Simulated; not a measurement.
A crystal relaxed with r2SCAN has space group Imm2 (No. 44) and a = 3.930 Å, b = 9.818 Å, c = 6.874 Å.

| atom | site | x | y | z |
| --- | --- | --- | --- | --- |
| In | 2a | 0.0000 | 0.0000 | 0.3403 |
| Xx | 4d | 0.0000 | 0.2550 | 0.6669 |
| N | 4d | 0.0000 | 0.7414 | 0.3339 |
| N | 2a | 0.0000 | 0.0000 | 0.6579 |
| Xx | 2b | 0.5000 | 0.0000 | 0.8269 |
| N | 2b | 0.5000 | 0.0000 | 0.1732 |

With r2SCAN the gap is 1.21 eV and direct, at Γ. The HSE06 gap is direct at Γ: 1.81 eV. Meshes: r2SCAN 8×8×8, HSE06 4×4×4.

Question: Which element is Xx?
A. Sc
B. Lu
C. Y
D. La

Answer: C. Xx is Y: an ordered 8-atom cell of Y3InN4 on the wurtzite lattice (Imm2) (no longer in that coordination). Around In lie 5 N at 2.18–2.54 Å; around Y lie 5 N at 2.28–2.50 Å; around N lie 4 Y at 2.28–2.37 Å and 1 In at 2.54 Å; around N lie 1 In at 2.18 Å and 4 Y at 2.28–2.50 Å; around Y lie 5 N at 2.28–2.38 Å; around N lie 2 In at 2.28 Å and 3 Y at 2.38–2.41 Å.

These are computed values for a spin-unpolarised cell that may be hypothetical; none is a measurement.

Spin-orbit coupling is left out, which matters wherever the heavy atoms make up the band edges.

The meshes of the hybrids are coarse, so their gaps aren't converged to the digits shown.

Run times: 6 timed runs behind this (inputs of 8 atoms) took 16 s to 2.3 min of wall time each (median 1.7 min), on 4 threads of Arm Neoverse V2. Of these: r2SCAN single point, 30 s; r2SCAN relaxation, 1.9 min; HSE06 single point, 2.2 min. The times give a sense of scale, and aren't a controlled comparison. The hosts were shared, and the program was a development build.
